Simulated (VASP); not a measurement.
**Be2C (strained antifluorite): one r²SCAN single-point calculation in two programs**

```xyz
3
Lattice="0.0465 2.1530 2.1530 2.1530 0.0465 2.1530 2.1530 2.1530 0.0465" Properties=species:S:1:pos:R:3 pbc="T T T"
C     0.0000    0.0000    0.0000
Be    1.0910    1.0910    1.0910
Be    3.2614    3.2614    3.2614
```

Datasets and cutoffs are each program's own. VASP's cell holds 8 valence electrons and the unnamed code's 8. The unnamed code's stress includes a Pulay correction; VASP's doesn't.

Cutoffs: 520 eV in VASP, 500 eV in the unnamed code. k meshes: 10×10×10 and 10×10×10.

|  | VASP | unnamed code |
| --- | --- | --- |
| gap between bands v and c | 1.49 eV | 1.49 eV |
| least direct gap | 4.07 eV | 4.09 eV |
| pressure | 11.1 GPa | 10.0 GPa |

Band v is the last that the valence electrons fill when counted band by band, and c is the next. Levels in eV from the top of v, the unnamed code:

```json
{"point": "Γ", "v−1": "0.00", "v": "0.00", "c": "4.09", "c+1": "4.95"}
{"point": "X", "v−1": "-5.33", "v": "-4.97", "c": "1.49", "c+1": "6.51"}
{"point": "K", "v−1": "-6.83", "v": "-4.20", "c": "3.99", "c+1": "8.98"}
{"point": "L", "v−1": "-1.80", "v": "-1.80", "c": "5.89", "c+1": "5.89"}
{"point": "W", "v−1": "-6.49", "v": "-6.32", "c": "6.35", "c+1": "9.05"}
```

VASP:

| point | v−1 | v | c | c+1 |
| --- | --- | --- | --- | --- |
| Γ | 0.00 | 0.00 | 4.07 | 4.92 |
| X | -5.33 | -4.98 | 1.49 | 6.50 |
| K | -6.83 | -4.21 | 3.98 | 8.98 |
| L | -1.81 | -1.81 | 5.87 | 5.87 |
| W | -6.50 | -6.33 | 6.35 | 9.04 |

Cost: the r2SCAN single point behind this (3 atoms in its input) needed 48 s on one MPI rank of Intel Xeon Platinum 8488C. The command was `mpirun -np 1 vasp_std`. The host was shared, so the time is rough.
